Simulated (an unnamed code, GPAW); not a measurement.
# Geometry or basis: what sets the conductance of a Pb chain with an H atom on top of one atom

How well does a Pb chain with an H atom on top of one atom conduct once its atoms have relaxed, and how much do cheaper levels lose?

Main program and level: GPAW 26.7.0 and the unnamed code; unnamed-code plane waves; relaxation of the junction with the lead ends held, in the first sound run; inputs show where later runs differ.

### 1. Starting point

The cell holds 14 atoms: 13 Pb and 1 H. Cell: a = 9.000 Å, b = 9.000 Å, c = 37.700 Å, α = 90.0°, β = 90.0°, γ = 90.0°. Regions: left lead, 6 atoms (6 Pb); channel, 2 atoms (1 Pb and 1 H); right lead, 6 atoms (6 Pb). Vacuum lies along a and b. The structure is stacked along c, and the current runs across the ab planes.

### 2. Relaxing the atoms

Transmission follows bond lengths closely, so the atoms between the held lead ends are relaxed first, from a slightly shaken start that lets symmetry break.

input.yaml

```yaml
crystal:
  lattice:
    - [9.0, 0.0, 0.0]
    - [0.0, 9.0, 0.0]
    - [0.0, 0.0, 37.7]
  atoms:
    - { symbol: Pb, position: [0.5, 0.5, 0.0384615385] }
    - { symbol: Pb, position: [0.5, 0.5, 0.1153846154] }
    - { symbol: Pb, position: [0.5, 0.5, 0.1923076923] }
    - { symbol: Pb, position: [0.5, 0.5, 0.2692307692] }
    - { symbol: Pb, position: [0.5023183992, 0.4967350861, 0.3449017318] }
    - { symbol: Pb, position: [0.4902500981, 0.4988225595, 0.4240697133] }
    - { symbol: Pb, position: [0.5001102421, 0.5017061468, 0.5008142479] }
    - { symbol: H, position: [0.6746484028, 0.5088409557, 0.499302195] }
    - { symbol: Pb, position: [0.5012451769, 0.5091319361, 0.5768321599] }
    - { symbol: Pb, position: [0.5003809817, 0.4982937349, 0.6541123553] }
    - { symbol: Pb, position: [0.5, 0.5, 0.7307692308] }
    - { symbol: Pb, position: [0.5, 0.5, 0.8076923077] }
    - { symbol: Pb, position: [0.5, 0.5, 0.8846153846] }
    - { symbol: Pb, position: [0.5, 0.5, 0.9615384615] }
kpoints:
  mp_grid: { grid: [1, 1, 2] }
hamiltonian:
  xc: pbe
scf:
  occupations: { method: fermi_dirac, width: 0.1 }
relax:
  f_tol: 0.03
  max_steps: 80
  constraints: [{ sites: [0, 1, 2, 3, 10, 11, 12, 13] }]
```

Run with:

```sh
dft run input.yaml --threads 4 --pin off --max-ram 8192MiB --backend cpu --events-out ev --progress --plain --runs-dir out
```

Numbers of over 12 decimals in the logs are rounded to 6 here.

Output:

```text
Engine: dft, aarch64-unknown-linux-gnu
Pseudopotentials: kind: paw
Pseudopotential: Pb, paw, valence charge 14, recommended cutoff 420 eV (normal), Pb.paw
Pseudopotential: H, paw, valence charge 1, recommended cutoff 420 eV (normal), H.paw
Functional definition: PBE
  parameter kappa = 0.804
  parameter beta = 0.066725
  exchange = pbe_x(kappa = kappa, mu = beta*pi^2/3)
  correlation = pbe_c(beta = beta)
Crystal: 14 atoms, lattice volume = 3053.700 Å³
Basis set: ecut = 420 eV, 59633 PW (Γ), exchange–correlation on 128×128×512 points (8 copies of the dense FFT grid, shifted against one another)
Bands: 110, of which v1, the nominal top of the filled ones, is band 92 counted from 1 (91 counted from 0)
Symmetry: 1 space group operations
Space group: P1 (ITA 1), of the structure as read, at distance tolerance 1.5e-4 Å
k-points: 2
Non-local potential: Pb, projectors of the file, l = 0: 2, l = 1: 2, l = 2: 2, l = 3: 2
Non-local potential: H, projectors of the file, l = 0: 2, l = 1: 1
PAW form: soft (Blöchl's): semilocal exchange-correlation on the pseudo side does not see the compensation charge
PAW one-centre angular grid: Pb, 590 points (default); XC on 64 Gauss nodes
PAW one-centre angular grid: H, 110 points (default); XC on 64 Gauss nodes
Initial density: superposition of atomic densities (neutral atoms: chi_scale 0, normalization atom), corrected by the library's trained network
Initial wavefunctions: pseudopotential atomic-orbital guess
Functional: x = pbe(κ = 0.804, μ = 0.219515), c = pbe(β = 0.066725)
SCF iter   1: F=—  HF=-154782.064744 eV  |F-HF|=—  |Δ(HF+E_count)|=         —  Δρ=1.46e-3  dr2=5.36e-1  ethr=1.77e-3  ⟨swp⟩=8.0  Hψ=932  notcnv=0
preconditioner: auto → LDOS  [metal: Δε(μ)=0.221 eV  Ē_g=3.770 eV  σ=0.100 eV  W_gap=0.46  n_scr=280 (ndim 8)  ℏωp=4.0 eV  f_vac=0.706  D(μ)=14.44/eV (n_scr^D=38)  β→1.0]
SCF iter   2: F=—  HF=-154782.038811 eV  |F-HF|=—  |Δ(HF+E_count)|=   2.59e-2  Δρ=5.78e-4  dr2=5.05e-2  ethr=2.93e-4  ⟨swp⟩=3.0  Hψ=323  notcnv=0
SCF iter   3: F=—  HF=-154782.041381 eV  |F-HF|=—  |Δ(HF+E_count)|=   2.57e-3  Δρ=3.00e-4  dr2=1.16e-2  ethr=2.76e-5  ⟨swp⟩=2.5  Hψ=415  notcnv=0
SCF iter   4: F=—  HF=-154782.041540 eV  |F-HF|=—  |Δ(HF+E_count)|=   1.59e-4  Δρ=9.48e-5  dr2=1.02e-3  ethr=6.36e-6  ⟨swp⟩=2.0  Hψ=434  notcnv=0
SCF iter   5: F=—  HF=-154782.041509 eV  |F-HF|=—  |Δ(HF+E_count)|=   3.10e-5  Δρ=2.91e-5  dr2=6.46e-5  ethr=5.57e-7  ⟨swp⟩=3.0  Hψ=366  notcnv=0
SCF iter   6: F=-154782.041512 eV  HF=-154782.041512 eV  |F-HF|=2.00e-7  |Δ(HF+E_count)|=   3.60e-6  Δρ=8.16e-6  dr2=4.34e-6  ethr=1.23e-8  ⟨swp⟩=6.0  Hψ=853  notcnv=0
SCF 1 converged in 6 iterations: F = -154782.041512 eV  dr2 = 4.34e-6
  greatest PAW one-centre occupation: 0.979 electrons in one spin orbital (limit 2), on the Pb atom at site 5 (counted from 0), in its partial waves of l = 2
relax step   1: F+E_penalty+E_count = -154782.04151201 eV  Δ(F+E_penalty+E_count) = +0.000e0 eV  max|allowed force component| = 4.451e0 eV/Å  Δτ_max = 0.0000 Å  (6 SCF iters, dr2 threshold 2.25e-5 eV, accepted)
Initial density: handed on by an earlier stage of this run
Initial wavefunctions: those handed on with the density
iter 1 solved again at ethr=1.84e-4 eV; its pass at ethr=3.10e-3 eV (dr2=3.37e-1 eV) is discarded
SCF iter   1: F=—  HF=-154782.702829 eV  |F-HF|=—  |Δ(HF+E_count)|=         —  Δρ=1.95e-3  dr2=3.39e-1  ethr=1.84e-4  ⟨swp⟩=1.0  Hψ=836  notcnv=0
preconditioner: auto → LDOS  [metal: Δε(μ)=0.190 eV  Ē_g=3.773 eV  σ=0.100 eV  W_gap=0.39  n_scr=280 (ndim 8)  ℏωp=4.0 eV  f_vac=0.701  D(μ)=14.58/eV (n_scr^D=38)  β→1.0]
SCF iter   2: F=—  HF=-154782.663492 eV  |F-HF|=—  |Δ(HF+E_count)|=   3.93e-2  Δρ=5.40e-4  dr2=2.69e-2  ethr=1.84e-4  ⟨swp⟩=3.0  Hψ=275  notcnv=0
SCF iter   3: F=—  HF=-154782.662488 eV  |F-HF|=—  |Δ(HF+E_count)|=   1.00e-3  Δρ=1.87e-4  dr2=3.56e-3  ethr=1.47e-5  ⟨swp⟩=2.0  Hψ=411  notcnv=0
SCF iter   4: F=—  HF=-154782.662161 eV  |F-HF|=—  |Δ(HF+E_count)|=   3.26e-4  Δρ=6.07e-5  dr2=3.02e-4  ethr=1.94e-6  ⟨swp⟩=2.0  Hψ=390  notcnv=0
SCF iter   5: F=-154782.662158 eV  HF=-154782.662154 eV  |F-HF|=3.29e-6  |Δ(HF+E_count)|=   6.89e-6  Δρ=1.44e-5  dr2=1.11e-5  ethr=5.46e-8  ⟨swp⟩=4.0  Hψ=909  notcnv=0
SCF 2 converged in 5 iterations: F = -154782.662158 eV  dr2 = 1.11e-5
relax step   2: F+E_penalty+E_count = -154782.66215764 eV  Δ(F+E_penalty+E_count) = -6.206e-1 eV  max|allowed force component| = 4.031e-1 eV/Å  Δτ_max = 0.1657 Å  (5 SCF iters, dr2 threshold 1.00e-4 eV, accepted)
SCF iter   1: F=—  HF=-154782.692216 eV  |F-HF|=—  |Δ(HF+E_count)|=         —  Δρ=6.51e-4  dr2=1.77e-2  ethr=8.56e-4  ⟨swp⟩=5.5  Hψ=507  notcnv=0
preconditioner: auto → LDOS  [metal: Δε(μ)=0.200 eV  Ē_g=3.772 eV  σ=0.100 eV  W_gap=0.41  n_scr=280 (ndim 8)  ℏωp=4.0 eV  f_vac=0.701  D(μ)=14.73/eV (n_scr^D=38)  β→1.0]
SCF iter   2: F=—  HF=-154782.690801 eV  |F-HF|=—  |Δ(HF+E_count)|=   1.41e-3  Δρ=3.36e-4  dr2=5.21e-3  ethr=9.68e-6  ⟨swp⟩=2.0  Hψ=438  notcnv=0
SCF iter   3: F=—  HF=-154782.690411 eV  |F-HF|=—  |Δ(HF+E_count)|=   3.90e-4  Δρ=1.21e-4  dr2=7.61e-4  ethr=2.85e-6  ⟨swp⟩=2.0  Hψ=404  notcnv=0
SCF iter   4: F=—  HF=-154782.690282 eV  |F-HF|=—  |Δ(HF+E_count)|=   1.29e-4  Δρ=2.99e-5  dr2=6.17e-5  ethr=4.16e-7  ⟨swp⟩=2.0  Hψ=392  notcnv=0
SCF iter   5: F=-154782.690288 eV  HF=-154782.690289 eV  |F-HF|=1.17e-6  |Δ(HF+E_count)|=   6.56e-6  Δρ=8.39e-6  dr2=3.34e-6  ethr=5.55e-9  ⟨swp⟩=6.0  Hψ=891  notcnv=0
SCF 3 converged in 5 iterations: F = -154782.690288 eV  dr2 = 3.34e-6
relax step   3: F+E_penalty+E_count = -154782.69028787 eV  Δ(F+E_penalty+E_count) = -2.813e-2 eV  max|allowed force component| = 1.170e-1 eV/Å  Δτ_max = 0.1195 Å  (5 SCF iters, dr2 threshold 1.02e-5 eV, accepted)
[... from here on, the SCF cycles and remarks between the steps are left out ...]
relax step   4: F+E_penalty+E_count = -154782.73295269 eV  Δ(F+E_penalty+E_count) = -4.266e-2 eV  max|allowed force component| = 1.442e-1 eV/Å  Δτ_max = 0.1953 Å  (7 SCF iters, accepted)
relax step   5: F+E_penalty+E_count = -154782.77998298 eV  Δ(F+E_penalty+E_count) = -4.703e-2 eV  max|allowed force component| = 1.707e-1 eV/Å  Δτ_max = 0.1952 Å  (6 SCF iters, dr2 threshold 1.75e-6 eV, accepted)
relax step   6: F+E_penalty+E_count = -154782.83137807 eV  Δ(F+E_penalty+E_count) = -5.140e-2 eV  max|allowed force component| = 1.005e-1 eV/Å  Δτ_max = 0.1949 Å  (5 SCF iters, dr2 threshold 2.91e-5 eV, accepted)
relax step   7: F+E_penalty+E_count = -154782.84961168 eV  Δ(F+E_penalty+E_count) = -1.823e-2 eV  max|allowed force component| = 4.593e-2 eV/Å  Δτ_max = 0.2000 Å  (6 SCF iters, dr2 threshold 3.50e-6 eV, accepted)
relax step   8: F+E_penalty+E_count = -154782.86807957 eV  Δ(F+E_penalty+E_count) = -1.847e-2 eV  max|allowed force component| = 6.656e-2 eV/Å  Δτ_max = 0.1918 Å  (7 SCF iters, accepted)
relax step   9: F+E_penalty+E_count = -154782.88850786 eV  Δ(F+E_penalty+E_count) = -2.043e-2 eV  max|allowed force component| = 9.565e-2 eV/Å  Δτ_max = 0.1905 Å  (7 SCF iters, dr2 threshold 9.26e-7 eV, accepted)
relax step  10: F+E_penalty+E_count = -154782.90384907 eV  Δ(F+E_penalty+E_count) = -1.534e-2 eV  max|allowed force component| = 2.667e-1 eV/Å  Δτ_max = 0.1998 Å  (6 SCF iters, dr2 threshold 9.15e-6 eV, accepted)
relax step  11: F+E_penalty+E_count = -154782.91933902 eV  Δ(F+E_penalty+E_count) = -1.549e-2 eV  max|allowed force component| = 5.564e-2 eV/Å  Δτ_max = 0.1997 Å  (5 SCF iters, dr2 threshold 7.11e-5 eV, accepted)
relax step  12: F+E_penalty+E_count = -154782.92573407 eV  Δ(F+E_penalty+E_count) = -6.395e-3 eV  max|allowed force component| = 2.020e-2 eV/Å  Δτ_max = 0.1056 Å  (7 SCF iters, accepted)
relax step  13: F+E_penalty+E_count = -154782.93089022 eV  Δ(F+E_penalty+E_count) = -5.156e-3 eV  max|allowed force component| = 8.020e-2 eV/Å  Δτ_max = 0.1955 Å  (8 SCF iters, accepted)
relax step  14: F+E_penalty+E_count = -154782.93284749 eV  Δ(F+E_penalty+E_count) = -1.957e-3 eV  max|allowed force component| = 4.115e-2 eV/Å  Δτ_max = 0.0870 Å  (7 SCF iters, accepted)
SCF iter   1: F=—  HF=-154782.934476 eV  |F-HF|=—  |Δ(HF+E_count)|=         —  Δρ=5.17e-4  dr2=8.25e-3  ethr=3.24e-5  ⟨swp⟩=4.0  Hψ=602  notcnv=0
preconditioner: auto → LDOS  [metal: Δε(μ)=0.046 eV  Ē_g=3.369 eV  σ=0.100 eV  W_gap=0.11  n_scr=280 (ndim 8)  ℏωp=3.9 eV  f_vac=0.697  D(μ)=16.35/eV (n_scr^D=46)  β→1.0]
SCF iter   2: F=—  HF=-154782.933344 eV  |F-HF|=—  |Δ(HF+E_count)|=   1.13e-3  Δρ=2.05e-4  dr2=1.76e-3  ethr=4.51e-6  ⟨swp⟩=2.0  Hψ=429  notcnv=0
SCF iter   3: F=—  HF=-154782.932991 eV  |F-HF|=—  |Δ(HF+E_count)|=   3.53e-4  Δρ=7.16e-5  dr2=2.25e-4  ethr=9.60e-7  ⟨swp⟩=2.0  Hψ=396  notcnv=0
SCF iter   4: F=—  HF=-154782.932945 eV  |F-HF|=—  |Δ(HF+E_count)|=   4.58e-5  Δρ=1.52e-5  dr2=1.53e-5  ethr=1.23e-7  ⟨swp⟩=2.0  Hψ=395  notcnv=0
SCF iter   5: F=—  HF=-154782.933484 eV  |F-HF|=—  |Δ(HF+E_count)|=   5.39e-4  Δρ=5.25e-6  dr2=1.46e-6  ethr=8.36e-9  ⟨swp⟩=2.0  Hψ=323  notcnv=0
SCF iter   6: F=-154782.933484 eV  HF=-154782.933484 eV  |F-HF|=2.40e-8  |Δ(HF+E_count)|=   1.91e-7  Δρ=1.43e-6  dr2=9.73e-8  ethr=5.46e-11  ⟨swp⟩=4.5  Hψ=1190  notcnv=0
SCF 15 converged in 6 iterations: F = -154782.933484 eV  dr2 = 9.73e-8
relax step  15: F+E_penalty+E_count = -154782.93348435 eV  Δ(F+E_penalty+E_count) = -6.369e-4 eV  max|allowed force component| = 7.615e-3 eV/Å  Δτ_max = 0.0516 Å  (6 SCF iters, accepted)
SCF converged after 6 iterations
Free energy (F): -154782.933484 eV
Harris-Foulkes:  -154782.933484 eV  (|F-HF|=2.40e-8)
Internal energy: -154782.387689 eV  (E = F + TS)
E sigma→0 (E₀):  -154782.660587 eV
Entropy (-TS):   -0.545795 eV (-38.985 meV/atom)
Fermi energy:    -2.168751 eV
--- Per-component energies (eV) ---
  E_band       = -2828.652995
  E_kinetic    = 3756.088681
  E_local      = -36993.496485  (includes V_loc(G=0)·N_el)
  E_nonlocal   = 4545.029156
  E_hartree    = 15964.535162
  E_xc         = -2854.716427
  E_vxc        = -1700.489624  (∫ρ·V_xc dr)
  E_paw        = -135279.934344  (= ΣΔE_a)
  E_vpaw       = -4364.862166  (= ΣTr[D̂ρ^β])
  E_aug_tail   = -0.000466  (compensation charges beyond the density's cutoff)
  E_ewald      = -3919.892966
  E_smearing   = -0.545795  (= −TS)
  E_closure    = 0.000000  (closes the sum)
  Σ components = -154782.933484   (vs F -154782.933484, Δ=0.00e0)
--- Forces (eV/Å), atoms counted from 1 ---
  atom   1  Pb    -0.01131387     0.00010958    -0.09760397
  atom   2  Pb    -0.00838670    -0.00114687    -0.02284726
  atom   3  Pb    -0.03456849    -0.00357757     0.04249628
  atom   4  Pb     0.05771684     0.00624620     0.42299278
  atom   5  Pb     0.00083638    -0.00181439     0.00731158
  atom   6  Pb    -0.00311742     0.00023247    -0.00462515
  atom   7  Pb    -0.00761529    -0.00122200     0.00366574
  atom   8  H      0.00584406     0.00149515    -0.00121451
  atom   9  Pb    -0.00204826     0.00004865    -0.00080058
  atom  10  Pb    -0.00244597     0.00156258    -0.00391405
  atom  11  Pb     0.05603145     0.00982323    -0.42445466
  atom  12  Pb    -0.03256940    -0.00691978    -0.04304538
  atom  13  Pb    -0.00871067    -0.00179639     0.02707624
  atom  14  Pb    -0.00960506    -0.00296221     0.09488046
  max |Σ_I F_I| component: 8.25e-5 eV/Å
--- Relaxed structure (15 steps of the walk, 15 accepted, 0 SCFs on fresh bases) ---
  F+E_penalty+E_count = -154782.93348435 eV   max|allowed force component| = 7.615e-3 eV/Å
  atoms:
    - { symbol: Pb, position: [0.5, 0.5, 0.0384615385] }
    - { symbol: Pb, position: [0.5, 0.5, 0.1153846154] }
    - { symbol: Pb, position: [0.5, 0.5, 0.1923076923] }
    - { symbol: Pb, position: [0.5, 0.5, 0.2692307692] }
    - { symbol: Pb, position: [0.388014, 0.485403, 0.343681] }
    - { symbol: Pb, position: [0.514100, 0.501020, 0.416549] }
    - { symbol: Pb, position: [0.454468, 0.492766, 0.499774] }
    - { symbol: H, position: [0.660679, 0.524531, 0.500124] }
    - { symbol: Pb, position: [0.513660, 0.499653, 0.583081] }
    - { symbol: Pb, position: [0.390664, 0.479759, 0.656169] }
    - { symbol: Pb, position: [0.5, 0.5, 0.7307692308] }
    - { symbol: Pb, position: [0.5, 0.5, 0.8076923077] }
    - { symbol: Pb, position: [0.5, 0.5, 0.884615] }
    - { symbol: Pb, position: [0.5, 0.5, 0.9615384615] }
```

Elapsed: 4.2 min, on 4 threads of Arm Neoverse N1, shared host; peak memory 3.7 GiB; 16 min of CPU time.

Step by step:

| step | energy less that of the first step (eV) | largest force component (eV/Å) |
| --- | --- | --- |
| 1 | 0.0000 | 4.4513 |
| 2 | -0.6206 | 0.4031 |
| 3 | -0.6488 | 0.1170 |
| 4 | -0.6914 | 0.1442 |
| 5 | -0.7385 | 0.1707 |
| 6 | -0.7899 | 0.1005 |
| 7 | -0.8081 | 0.0459 |
| 8 | -0.8266 | 0.0666 |
| 9 | -0.8470 | 0.0957 |
| 10 | -0.8623 | 0.2667 |
| 11 | -0.8778 | 0.0556 |
| 12 | -0.8842 | 0.0202 |
| 13 | -0.8894 | 0.0802 |
| 14 | -0.8913 | 0.0411 |
| 15 | -0.8920 | 0.0076 |

The atoms that moved most (Å):

```
atom      dx      dy      dz  length
 Pb5  -1.029  -0.102  -0.046   1.035
Pb10  -0.987  -0.167   0.078   1.004
 Pb7  -0.411  -0.080  -0.039   0.420
 Pb6   0.215   0.020  -0.284   0.356
 Pb9   0.112  -0.085   0.236   0.274
  H8  -0.126   0.141   0.031   0.192
```

Final coordinates:

```cif
data_structure
_symmetry_space_group_name_H-M 'P 1'
_symmetry_Int_Tables_number 1
_cell_length_a 9.0000
_cell_length_b 9.0000
_cell_length_c 37.7000
_cell_angle_alpha 90.000
_cell_angle_beta 90.000
_cell_angle_gamma 90.000
_cell_volume 3053.70
loop_
_atom_site_label
_atom_site_type_symbol
_atom_site_fract_x
_atom_site_fract_y
_atom_site_fract_z
_atom_site_occupancy
Pb1 Pb 0.50000 0.50000 0.03846 1
Pb2 Pb 0.50000 0.50000 0.11538 1
Pb3 Pb 0.50000 0.50000 0.19231 1
Pb4 Pb 0.50000 0.50000 0.26923 1
Pb5 Pb 0.38801 0.48540 0.34368 1
Pb6 Pb 0.51410 0.50102 0.41655 1
Pb7 Pb 0.45447 0.49277 0.49977 1
H8 H 0.66068 0.52453 0.50012 1
Pb9 Pb 0.51366 0.49965 0.58308 1
Pb10 Pb 0.39066 0.47976 0.65617 1
Pb11 Pb 0.50000 0.50000 0.73077 1
Pb12 Pb 0.50000 0.50000 0.80769 1
Pb13 Pb 0.50000 0.50000 0.88462 1
Pb14 Pb 0.50000 0.50000 0.96154 1
```

This step gave:

```
free energy         : -154782.9335 eV
smearing term TS    : 0.5458 eV
symmetry operations : 1
```

The relaxation lowered the energy of the cell by 0.892 eV.

(Continued in part 2 of 4.)

[Logs are printed without paths, hosts, clocks, repeated set-up lines and the standing remarks that a program may print on its own settings, such as how far it seeks lower states.]

[Hosts, paths, dates, database ids (printed as entryN), source tags and the programs' standing remarks are cut or masked in the printed files.]
